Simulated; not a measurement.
# LaS: competing structure types

Method: PBE, scalar-relativistic; spin polarisation where moments were expected; PAW, 420 eV, Gaussian smearing of 0.05 eV.

3 relaxed cells of LaS are compared, each from another structure type and at zero pressure. Energies are at 0 K and, with meshes that differ between cells, good to about 5 meV/atom.

Q: Which of these relaxed cells lies lowest?
A. Space group Pm-3m. The conventional cell has a = 3.578 Å, b = 3.578 Å, c = 3.578 Å, α = 90.00°, β = 90.00°, γ = 90.00°. Around La (atom 1) lie 8 S at 3.10 Å. S (atom 2) has 8 La at 3.10 Å as nearest neighbours.
B. Space group Fm-3m. The conventional cell has a = 5.882 Å, b = 5.882 Å, c = 5.882 Å, α = 90.00°, β = 90.00°, γ = 90.00°. La (atom 1) is surrounded by 6 S at 2.94 Å. S (atom 2) is surrounded by 6 La at 2.94 Å.
C. Space group P6_3/mmc. Conventional cell: a = 4.946 Å, b = 4.946 Å, c = 5.838 Å, α = 90.00°, β = 90.00°, γ = 120.00°. Around La (atom 1) lie 5 S at 2.86 to 2.92 Å. S (atom 3) has 5 La at 2.86 to 2.92 Å as nearest neighbours.

A: B. It is the rocksalt start (final group Fm-3m); the next lies 264 meV/atom higher.

| start | final group | ΔE (meV/atom) | V (Å³/atom) | gap (eV) | B0 (GPa) | unlike neighbours of La | their mean distance (Å) |
| --- | --- | --- | --- | --- | --- | --- | --- |
| rocksalt | Fm-3m | 0 | 25.44 | metal | 80 | 6 | 2.94 |
| wurtzite | P6_3/mmc | 264 | 30.93 | metal | 59 | 5 | 2.88 |
| CsCl-type | Pm-3m | 321 | 22.90 | metal | 77 | 8 | 3.10 |

Unlike neighbours are counted within 20 % of the shortest unlike distance from the first La site.

The lowest is the rocksalt start (final group Fm-3m), 264 meV/atom under the wurtzite start (final group P6_3/mmc, that is h-MgO-type); for scale, kT at 300 K is 26 meV. The bonds lengthen as the coordination of La rises (2.88 Å with 5 neighbours, 2.94 Å with 6 neighbours, 3.10 Å with 8 neighbours), since the same electrons are shared among more bonds, and yet the volume falls (30.9, 25.4, 22.9 Å³/atom), because higher coordination packs the atoms more densely. Some starts (wurtzite to h-MgO-type) relaxed away from their type, so their rows describe the final cell.

Q: Pressure favours denser forms. At roughly what pressure would one of these overtake the lowest?

A: The CsCl-type start (final group Pm-3m). Enthalpies E + PV meet where P = ΔE/ΔV = 0.321 eV / (25.44 − 22.90) Å³ × 160.2 GPa Å³/eV ≈ 20 GPa. This takes both volumes at zero pressure; it is 25 % of the lower form's bulk modulus, so compression changes it a good deal and the figure is a rough guide only. A structure not listed may step in earlier.

Most of these cells are trial structures from prototypes, so the list needn't hold the true ground state. The heavy elements are treated without spin–orbit coupling.

All runs used the PAW datasets of the set soft_2.

Wall-clock times, where recorded: PBE single point (17 runs, 2 to 4 atoms), 1.1 to 41 s each; PBE fixed-volume relaxation (7 runs, 4 atoms), 18 to 24 s each. They ran on 2 threads of Arm Neoverse N1 or Arm Neoverse V1. Launch command of the longest: `dft run input.yaml --threads 2 --pin off --max-ram 2662MiB --backend cpu --events-out ev --progress --plain --runs-dir out`. Each time covers all that its run computed. The hosts were shared, and the program was a development build.
